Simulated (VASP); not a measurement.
# Si16Ni2H (an interface model) in VASP: work function with PBE

Aim: the work function of Si16Ni2H (an interface model) with PBE.

Everything below comes from runs of VASP 6.6.1. Logs are shortened: lines on timing, memory, paths and dates and some standing lists are left out, and cuts for length are marked.

## Step 1: The crystal as given

The cell holds a interface, 19 atoms: a = 3.867 Å, b = 3.867 Å, c = 36.940 Å, α = 90.00°, β = 90.00°, γ = 120.00°.

The cell was built by a generator and needn't be a form met in nature.

## Step 2: Work function, PBE

File INCAR:

```
PREC = Accurate
ENCUT = 520
EDIFF = 1E-6
ISMEAR = 1
SIGMA = 0.1
LREAL = False
LASPH = True
NELM = 150
ALGO = Fast
ISIF = 2
LWAVE = False
LCHARG = True
LDIPOL = True
IDIPOL = 3
DIPOL = 0.5 0.5 0.523
GGA = PE
LVHAR = True
LVACPOTAV = True
KPAR = 4
```

File KPOINTS:

```
regular mesh
0
Gamma
  10 10 1
```

File POSCAR:

```
Si16Ni2H                                
1.0
    3.8668983000      0.0000000000      0.0000000000
   -1.9334491000      3.3488322000      0.0000000000
    0.0000000000      0.0000000000     36.9399364200
  Si              Ni              H             
    16     2     1
Direct
     0.0000000000000000    0.0000000000000000    0.2036401613054520
     0.6666669999999968    0.3333330000000032    0.2242443067179613
     0.6666669999999968    0.3333330000000032    0.2882743377088017
     0.3333330000000032    0.6666669999999968    0.3096527092158914
     0.3333330000000032    0.6666669999999968    0.3736960730815018
     1.0000000000000000    0.0000000000000000    0.3949644258143910
     1.0000000000000000    0.0000000000000000    0.4590135974714994
     0.6666669999999968    0.3333330000000032    0.4803115888851693
     0.6666669999999968    0.3333330000000032    0.5443587395190572
     0.3333330000000032    0.6666669999999968    0.5656536982480724
     0.3333330000000032    0.6666669999999968    0.6298186806276941
     1.0000000000000000    0.0000000000000000    0.6507526880842803
     1.0000000000000000    0.0000000000000000    0.7144828931148568
     0.3333330000000032    0.6666669999999968    0.7516305626542763
     0.6666669999999968    0.3333330000000032    0.7980899264257790
     1.0000000000000000    0.0000000000000000    0.8351937812729731
     0.6666669999999968    0.3333330000000032    0.7354627783603451
     0.3333330000000032    0.6666669999999968    0.8156922793216831
     1.0000000000000000    0.0000000000000000    0.1628872421703202
```

Potentials or basis: VASP PAW PBE potentials, release 64 (Si, Ni, H).

Started as:

```console
cat potpaw_PBE.64/Si/POTCAR potpaw_PBE.64/Ni/POTCAR potpaw_PBE.64/H/POTCAR > POTCAR
mpirun -np 4 vasp_std > vasp.out
```

OUTCAR:

```text
PREC = Accurate
   ENCUT = 520
   EDIFF = 1E-6
   ISMEAR = 1
   LREAL = False
   LASPH = True
   NELM = 150
   ISIF = 2
   GGA = PE

 ion  position               nearest neighbor table
   1  0.000  0.000  0.204-  19 1.51   2 2.36   2 2.36   2 2.36
   2  0.667  0.333  0.224-   1 2.36   1 2.36   1 2.36   3 2.37
   3  0.667  0.333  0.288-   2 2.37   4 2.37   4 2.37   4 2.37
   4  0.333  0.667  0.310-   5 2.37   3 2.37   3 2.37   3 2.37
   5  0.333  0.667  0.374-   4 2.37   6 2.37   6 2.37   6 2.37
   6  0.000  0.000  0.395-   7 2.37   5 2.37   5 2.37   5 2.37
   7  0.000  0.000  0.459-   6 2.37   8 2.37   8 2.37   8 2.37
   8  0.667  0.333  0.480-   9 2.37   7 2.37   7 2.37   7 2.37
   9  0.667  0.333  0.544-   8 2.37  10 2.37  10 2.37  10 2.37
  10  0.333  0.667  0.566-   9 2.37   9 2.37   9 2.37  11 2.37
  11  0.333  0.667  0.630-  12 2.36  12 2.36  12 2.36  10 2.37
  12  0.000  0.000  0.651-  13 2.35  11 2.36  11 2.36  11 2.36
  13  0.000  0.000  0.714-  12 2.35  17 2.36  17 2.36  17 2.36  14 2.62  14 2.62  14 2.62
  14  0.333  0.667  0.752-  17 2.31  17 2.31  17 2.31  18 2.37  13 2.62  13 2.62  13 2.62  15 2.82
                            15 2.82  15 2.82
  15  0.667  0.333  0.798-  17 2.31  18 2.33  18 2.33  18 2.33  16 2.62  16 2.62  16 2.62  14 2.82
                            14 2.82  14 2.82
  16  0.000  0.000  0.835-  18 2.35  18 2.35  18 2.35  15 2.62  15 2.62  15 2.62
  17  0.667  0.333  0.735-  14 2.31  14 2.31  14 2.31  15 2.31  13 2.36  13 2.36  13 2.36
  18  0.333  0.667  0.816-  15 2.33  15 2.33  15 2.33  16 2.35  16 2.35  16 2.35  14 2.37
  19  0.000  0.000  0.163-   1 1.51

  LATTYP: Found a hexagonal cell.
 ALAT       =     3.8668983000
 C/A-ratio  =     9.5528595671

  Lattice vectors:

 A1 = (   3.8668983000,   0.0000000000,   0.0000000000)
 A2 = (  -1.9334491000,   3.3488322000,   0.0000000000)
 A3 = (   0.0000000000,   0.0000000000,  36.9399364200)

Analysis of symmetry for initial positions (statically):
=====================================================================
 Subroutine PRICEL returns:
 Original cell was already a primitive cell.

 Routine SETGRP: Setting up the symmetry group for a
 hexagonal supercell.

 Subroutine GETGRP returns: Found  6 space group operations
 (whereof  6 operations were pure point group operations)
 out of a pool of 24 trial point group operations.

The static configuration has the point symmetry C_3v.

Analysis of symmetry for dynamics (positions and initial velocities):
=====================================================================
 Subroutine PRICEL returns:
 Original cell was already a primitive cell.

 Routine SETGRP: Setting up the symmetry group for a
 hexagonal supercell.

 Subroutine GETGRP returns: Found  6 space group operations
 (whereof  6 operations were pure point group operations)
 out of a pool of 24 trial point group operations.

The dynamic configuration has the point symmetry C_3v.

 Subroutine INISYM returns: Found  6 space group operations
 (whereof  6 operations are pure point group operations),
 and found     1 'primitive' translations

----------------------------------------------------------------------------------------

                                     Primitive cell

  volume of cell :     478.3572

  direct lattice vectors                    reciprocal lattice vectors
     3.866898300  0.000000000  0.000000000     0.258605198  0.149305775  0.000000000
    -1.933449100  3.348832200  0.000000000     0.000000000  0.298611558  0.000000000
     0.000000000  0.000000000 36.939936420     0.000000000  0.000000000  0.027070972

  length of vectors
     3.866898300  3.866898308 36.939936420     0.298611558  0.298611558  0.027070972

  position of ions in fractional coordinates (direct lattice)
     0.000000000  0.000000000  0.203640161
     0.666667000  0.333333000  0.224244307
     0.666667000  0.333333000  0.288274338
     0.333333000  0.666667000  0.309652709
     0.333333000  0.666667000  0.373696073
     0.000000000  0.000000000  0.394964426
[... 11 lines left out ...]
     0.333333000  0.666667000  0.815692279
     0.000000000  0.000000000  0.162887242

  ion indices of the primitive-cell ions
   primitive index   ion index
                 1           1
                 2           2
                 3           3
                 4           4
                 5           5
                 6           6
[... 11 lines left out ...]
                18          18
                19          19

----------------------------------------------------------------------------------------

 KPOINTS: regular mesh

Automatic generation of k-mesh.
 Grid dimensions read from file:
 generate k-points for:   10   10    1

 Generating k-lattice:

  Cartesian coordinates                     Fractional coordinates (reciprocal lattice)
     0.025860520  0.014930578  0.000000000     0.100000000 -0.000000000  0.000000000
     0.000000000  0.029861156  0.000000000     0.000000000  0.100000000  0.000000000
     0.000000000  0.000000000  0.027070972     0.000000000  0.000000000  1.000000000

  Length of vectors
     0.029861156  0.029861156  0.027070972

  Shift w.r.t. Gamma in fractional coordinates (k-lattice)
     0.000000000  0.000000000  0.000000000

 Subroutine IBZKPT returns following result:
 ===========================================

 Found     14 irreducible k-points:

 Following reciprocal coordinates:
            Coordinates               Weight
  0.000000  0.000000  0.000000      1.000000
  0.100000  0.000000  0.000000      6.000000
  0.200000  0.000000  0.000000      6.000000
  0.300000  0.000000  0.000000      6.000000
  0.400000  0.000000  0.000000      6.000000
  0.500000  0.000000  0.000000      3.000000
  0.100000  0.100000  0.000000      6.000000
  0.200000  0.100000  0.000000     12.000000
  0.300000  0.100000  0.000000     12.000000
  0.400000  0.100000  0.000000     12.000000
  0.200000  0.200000  0.000000      6.000000
  0.300000  0.200000  0.000000     12.000000
  0.400000  0.200000  0.000000      6.000000
  0.300000  0.300000  0.000000      6.000000
   k-points           NKPTS =     14   k-points in BZ     NKDIM =     14   number of bands    NBANDS=     52
   number of dos      NEDOS =    301   number of ions     NIONS =     19
   total plane-waves  NPLWV = 252000
   dimension x,y,z NGX =    30 NGY =   30 NGZ =  280
   dimension x,y,z NGXF=    60 NGYF=   60 NGZF=  560
   ions per type =              16   2   1
   NGX,Y,Z   is equivalent  to a cutoff of  12.90, 12.90, 12.60 a.u.
   NGXF,Y,Z  is equivalent  to a cutoff of  25.80, 25.80, 25.20 a.u.
 SYSTEM =  unknown system
   PREC   = accura    normal or accurate (medium, high low for compatibility)
   ISTART =      0    job   : 0-new  1-cont  2-samecut
   ICHARG =      2    charge: 1-file 2-atom 10-const
   ISPIN  =      1    spin polarized calculation?
   LNONCOLLINEAR =      F non collinear calculations
   LSORBIT =      F    spin-orbit coupling
   LASPH  =      T    aspherical Exc in radial PAW
   ENCUT  =  520.0 eV  38.22 Ry    6.18 a.u.   7.19  7.19 68.68*2*pi/ulx,y,z
   NELM   =    150;   NELMIN=  2; NELMDL= -5     # of ELM steps
   EDIFF  = 0.1E-05   stopping-criterion for ELM
   LREAL  =      F    real-space projection
   EDIFFG = 0.1E-04   stopping-criterion for IOM
   NSW    =      0    number of steps for IOM
   IBRION =     -1    ionic relax: 0-MD 1-quasi-New 2-CG
   NFREE  =      0    steps in history (QN), initial steepest desc. (CG)
   ISIF   =      2    stress and relaxation
   ISYM   =      2    0-nonsym 1-usesym 2-fastsym
   POTIM  = 0.5000    time-step for ionic-motion
   TEBEG  =    0.0;   TEEND  =   0.0 temperature during run
   PSTRESS=    0.0 pullay stress
   NELECT =      85.0000    total number of electrons
   NUPDOWN=      -1.0000    fix difference up-down
   EMIN   =  10.00;   EMAX   =-10.00  energy-range for DOS
   EFERMI =   0.00;   METHOD = LEGACY
   ISMEAR =     1;   SIGMA  =   0.10  broadening in eV -4-tet -1-fermi 0-gaus
   EFERMI_NEDOS =   21; number of points for ismear=-14 and -15
   IALGO  =     68    algorithm
   IMIX   =      4    mixing-type and parameters
     AMIX     =   0.40;   BMIX     =  1.00
     AMIX_MAG =   1.60;   BMIX_MAG =  1.00
  volume/ion in A,a.u.               =      25.18       169.90
  Fermi-wavevector in a.u.,A,eV,Ry     =   0.920373  1.739252 11.525303  0.847086
  Thomas-Fermi vector in A             =   2.045671
   LORBIT       =      0    0 simple, 1 ext, 2 COOP (PROOUT), +10 PAW based schemes
   GGA     = PE    functional components
   LHFCALC =     F    Hartree Fock is set to
   AEXX    =    0.0000 exact exchange contribution
   IVDW    =     0    specifies the selected vdW correction
   LEPSILON=     F    determine dielectric tensor
   LRPA    =     F    only Hartree local field effects (RPA)
 non-spin polarized calculation
 RMM-DIIS sequential band-by-band and
 Methfessel and Paxton  Order N= 1 SIGMA  =   0.10
  energy-cutoff  :      520.00
  volume of cell :      478.36
 maximum number of plane-waves:     12923
 NGX is ok and might be reduce to    30
   NGX = 15   NGY = 15   NGZ =137

 dipolmoment           0.000000      0.000000     -0.001287 electrons x Angstroem

 number of electron      84.9999997 magnetization

 dipolmoment           0.000000      0.000000      0.033557 electrons x Angstroem

 Free energy of the ion-electron system (eV)
  ---------------------------------------------------
  ext. energy  EPLUGINS =         0.00000000
  ---------------------------------------------------
  free energy    TOTEN  =      -101.93055289 eV

  energy without entropy =     -101.93058348  energy(sigma->0) =     -101.93056309

 E-fermi :   3.2751     XC(G=0):  -7.2502

 val. band max:        3.2017932348   @ k =   0.1000   0.1000   0.0000
 cond. band min:       3.3121190616   @ k =   0.2000   0.1000   0.0000
 fundamental gap:      0.1103258268
 Fermi energy:         3.2750853028

 k-point     1 :       0.0000    0.0000    0.0000
  band No.  band energies     occupation
      1      -9.4246      2.00000
      2      -8.8411      2.00000
      3      -8.6330      2.00000
      4      -8.3270      2.00000
      5      -7.9679      2.00000
      6      -7.6283      2.00000
[... 44 lines left out ...]
     51       5.5652      0.00000
     52       5.5760      0.00000
[... 713 lines left out ...]
     51       6.1569      0.00000
     52       6.3080      0.00000

------------------------ aborting loop because EDIFF is reached ----------------------------------------

  FORCE on cell =-STRESS in cart. coord.  units (eV):
  Direction    XX          YY          ZZ          XY          YZ          ZX
  --------------------------------------------------------------------------------------
  -------------------------------------------------------------------------------------
  Total       -1.4212115     -1.4212116      0.3595495     -0.0000000      0.0000000     -0.0000000
  in kB       -4.7601104     -4.7601105      1.2042510     -0.0000001      0.0000000     -0.0000000
  external PRESSURE =      -2.7719900 kB  Pullay stress =       0.0000000 kB

 VOLUME and BASIS-vectors are now :
 -----------------------------------------------------------------------------
  energy-cutoff  :      520.00
  volume of cell :      478.36
      direct lattice vectors                 reciprocal lattice vectors
     3.866898300  0.000000000  0.000000000     0.258605198  0.149305775  0.000000000
    -1.933449100  3.348832200  0.000000000     0.000000000  0.298611558  0.000000000
     0.000000000  0.000000000 36.939936420     0.000000000  0.000000000  0.027070972

 POSITION                                       TOTAL-FORCE (eV/Angst)
 -----------------------------------------------------------------------------------
      0.00000      0.00000      7.52245        -0.000000      0.000000     -0.019970
      1.93345      1.11628      8.28357         0.000000      0.000000      0.006215
      1.93345      1.11628     10.64884        -0.000000      0.000000     -0.006033
     -0.00000      2.23256     11.43855        -0.000000      0.000000     -0.012189
     -0.00000      2.23256     13.80431         0.000000     -0.000000     -0.011906
      0.00000      0.00000     14.58996        -0.000000      0.000000      0.005770
[... 11 lines left out ...]
     -0.00000      2.23256     30.13162         0.000000     -0.000000      0.004987
      0.00000      0.00000      6.01704        -0.000000      0.000000      0.017703
 -----------------------------------------------------------------------------------
    total drift:                               -0.000026      0.000015     -0.003034

  FREE ENERGIE OF THE ION-ELECTRON SYSTEM (eV)
  ---------------------------------------------------
  free  energy   TOTEN  =      -101.9305528908 eV

  energy  without entropy=     -101.9305834764  energy(sigma->0) =     -101.93056309

 vacuum level on the upper side and lower side of the slab         8.032         7.562
```

It took 5.5 min on 4 MPI ranks of Intel Xeon Platinum 8488C (Sapphire Rapids), shared host; peak memory 0.73 GiB.

Results:

```
Free energy                     : -101.9306 eV
Largest force                   : 0.020 eV/Å
Band gap on the k mesh          : none (metal or under the smearing width)
Work function of the upper face : 4.76 eV
Work function of the lower face : 4.29 eV
```

Forces in eV/Å, atoms in the order of the input:
```
Si   0.000  0.000 -0.020
Si   0.000  0.000  0.006
Si   0.000  0.000 -0.006
Si   0.000  0.000 -0.012
Si   0.000  0.000 -0.012
Si   0.000  0.000  0.006
Si   0.000  0.000  0.005
Si   0.000  0.000 -0.012
Si   0.000  0.000  0.013
Si   0.000  0.000 -0.009
Si   0.000  0.000 -0.007
Si   0.000  0.000 -0.004
Si   0.000  0.000  0.004
Si   0.000  0.000  0.008
Si   0.000  0.000  0.007
Si   0.000  0.000  0.007
Ni   0.000  0.000  0.006
Ni   0.000  0.000  0.005
H    0.000  0.000  0.018
```

Spin polarisation is off, so any magnetic state and its effect on volume and gap are missing.
